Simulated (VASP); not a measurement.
# AlAu: convergence, energy along a vibration (SMASS = -2)

AlAu, Pm-3m (no. 221), atoms displaced along the mode, 2 atoms in the cell. R2SCAN, energy along a line of displacements; PAW potentials Au, Al (PBE set). VASP 6.6.1.

Wanted: harmonic frequency within 1 %.

Space group without the displacement: Pm-3m (no. 221); Mode: optical mode at Gamma along x; Step along the mode (Å): 0.02.

POSCAR:
```
AlAu
1.0
    3.2239420000      0.0000000000      0.0000000000
    0.0000000000      3.2239420000      0.0000000000
    0.0000000000      0.0000000000      3.2239420000
Au Al
1 1
Direct
    0.4970103381      0.5000000000      0.5000000000
    0.0218246803      0.0000000000      0.0000000000

    0.0024096242   0.0000000000   0.0000000000
   -0.0175903758   0.0000000000   0.0000000000
```

The series start from k mesh: 6 × 6 × 6; Cutoff (eV): 320; Step along the mode (Å): 0.02; Smearing width (eV): 0.15. Each series keeps the choices made before it, and each single choice may use up half of a tolerance.

## k mesh

| k mesh | Harmonic frequency (THz) |
|---|---|
| 3 × 3 × 3 | 4.78 |
| 4 × 4 × 4 | 4.137 |
| 5 × 5 × 5 | 4.12 |
| 6 × 6 × 6 | 4.149 |
| 7 × 7 × 7 | 3.991 |
| 9 × 9 × 9 | 3.921 |
| 12 × 12 × 12 (reference) | 3.944 |

## Cutoff (eV)

| Cutoff (eV) | Harmonic frequency (THz) |
|---|---|
| 170 | 2.716 |
| 210 | 3.791 |
| 240 | 3.873 |
| 280 | 3.892 |
| 320 | 3.944 |
| 360 (reference) | 3.917 |

## Question

The rows run from the loosest to the tightest. For each series: choose the loosest value from which every tighter one stays within half of the tolerance.

## Answer

- k mesh: 12 × 12 × 12, the tightest run, since the next looser one is off by more than half of the tolerance (convergence isn't shown beyond it)
- Cutoff (eV): 360, the tightest run, since the next looser one is off by more than half of the tolerance (convergence isn't shown beyond it)

A joint check of all choices isn't shown.

## The input

INCAR:
```
METAGGA = R2SCAN ; LMIXTAU = True
PREC = Accurate ; ENCUT = 360
EDIFF = 1E-7 ; ALGO = Normal
LREAL = False ; LASPH = True
ISMEAR = 1 ; SIGMA = 0.15
ISYM = 0 ; LWAVE = False
LCHARG = False ; IBRION = 0
SMASS = -2 ; POTIM = 1
NSW = 9 ; NELMIN = 4
IWAVPR = 11 ; KPAR = 2
```

KPOINTS:
```
Automatic mesh
0
Gamma
  12 12 12
  0 0 0
```

Commands:
```
cat potpaw_PBE.64/Au/POTCAR potpaw_PBE.64/Al/POTCAR > POTCAR
mpirun -np 2 vasp_std > vasp.out
```

The chosen input took VASP 6.6.1 1258 s on 2 cores (AMD EPYC 7R43 (Zen 3)), a shared host.
